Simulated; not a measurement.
CoP:

```
Co P
1.0
     2.73911    0.00000    0.00000
     0.00000    2.73911    0.00000
     0.00000    0.00000    2.96042
Co P
1 1
Direct
  0.00000 0.00000 0.00000
  0.50000 0.50000 0.50000
```

The cell was built by a generator and needn't be a form met in nature.

Base run:

| Item | Value |
| --- | --- |
| Program | unnamed code |
| Functional | r2SCAN |
| Potentials or basis | built-in PAW |
| Cutoff | 500 eV |
| Density cutoff | 2000 eV |
| k mesh | 10 × 10 × 9 |
| Occupations | fermi-dirac, width 0.05 eV |
| Spin | collinear spin, ferromagnetic start |
| Starting moments | [2.0, 0.0] μB |
| Hubbard terms | Co d U = 2 eV |

Its results: band gap on the k mesh none (metal or under the smearing width); pressure 6.1 GPa; net moment 1.33 μB per cell; site moments Co +1.41; P +0.05 μB.

Q: After a change of settings the same cell gave: band gap on the k mesh none (metal or under the smearing width); pressure 0.9 GPa; net moment 1.06 μB per cell; site moments Co +1.11; P +0.04 μB. Which change was it?
A. functional from r2SCAN to PBE; cutoff from 500 eV to 420 eV; density cutoff from 2000 eV to 1680 eV; hubbard terms from Co d U = 2 eV to none; hubbard projectors from ortho-atomic (the default) to none
B. hubbard terms from Co d U = 2 eV to none; hubbard projectors from ortho-atomic (the default) to none
C. hubbard terms from Co d U = 2 eV to Co d U = 5 eV

A: B.

Caveats: the magnetic or orbital state may not be the lowest; a cell with one magnetic atom can't hold antiferromagnetic order, which such compounds often take; the PAW data sets come from PBE, with cores solved anew for the run's functional, which leaves a small shift of forces and pressure; the U is typed as a test and isn't derived for this compound (some runs).

Not every run made on this cell is shown here.

Time and hardware: 8 timed runs behind this (inputs of 2 atoms) took 6.2 s to 2.7 min of wall time each (median 22 s), on 1 to 2 threads of Arm Neoverse V1 or Intel Xeon at 2.3 GHz. Among them: PBE single point, 6.2 s on one thread. Launch command of the longest: `dft run input.yaml --threads 2 --pin off --max-ram 5632MiB --backend cpu --events-out ev --progress --plain --runs-dir out`. The hosts were shared, and the program was a development build.
